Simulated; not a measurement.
BaFeO₃: stable or not

The cell was reached from a generator's guess, though it ends in a space group that the Crystallography Open Database lists for this formula.

These are results of an electronic-structure code, DFT PBE, scalar-relativistic, plane waves, PAW, not measurements. Settings of the last relaxation (5-atom cell): 420 eV, 10×10×10 k points, Gaussian smearing of 0.10 eV, collinear spin.

```cif
data_structure
_symmetry_space_group_name_H-M 'Pm-3m'
_symmetry_Int_Tables_number 221
_cell_length_a 3.9465
_cell_length_b 3.9465
_cell_length_c 3.9465
_cell_angle_alpha 90.000
_cell_angle_beta 90.000
_cell_angle_gamma 90.000
_cell_volume 61.47
loop_
_atom_site_label
_atom_site_type_symbol
_atom_site_symmetry_multiplicity
_atom_site_Wyckoff_symbol
_atom_site_fract_x
_atom_site_fract_y
_atom_site_fract_z
_atom_site_occupancy
Ba1 Ba 1 a 0.00000 0.00000 0.00000 1
Fe1 Fe 1 b 0.50000 0.50000 0.50000 1
O1 O 3 c 0.00000 0.50000 0.50000 1
```

Energies over the elements count from the elements' standard structures at the same level (O₂ as a molecule), with no fitted energy shifts.

Problem. These tests were run: energy against the elements; phonons on a 2×2×2 q mesh; elastic tensor. What do they show?

Solution.

```tsv
test	result
energy against the elements	−1.91 eV/atom
phonons on a 2×2×2 q mesh	imaginary modes down to 76i cm⁻¹
elastic tensor	least eigenvalue 111 GPa
```

It fails one test: phonons on a 2×2×2 q mesh. So it isn't even a local minimum.

No Hubbard U is applied to the open shell of Fe. Another magnetic order may lie lower. The run for the phonons used a 10×10×10 k mesh and Gaussian smearing of 0.20 eV. The run for the elastic tensor used a 10×10×10 k mesh and Gaussian smearing of 0.20 eV. The cell carries site moments Fe 2.8; O 0.2 (×3) μB.

Wall-clock times, where recorded: PBE single point (5 atoms), 4.3 s; PBE cell relaxation (2 runs, 5 atoms), 19 to 43 s each; PBE elastic-constant run (5 atoms), 1.9 min; PBE phonon run, 29 min. They ran on one thread of Intel Xeon 6975P-C (Granite Rapids). Launch command: `dft run input.yaml --threads 1 --pin off --max-ram 2560MiB --backend cpu --events-out ev --progress --plain --runs-dir out`. Each time covers all that its run computed. The hosts were shared, so the times are rough. The program was a development build.
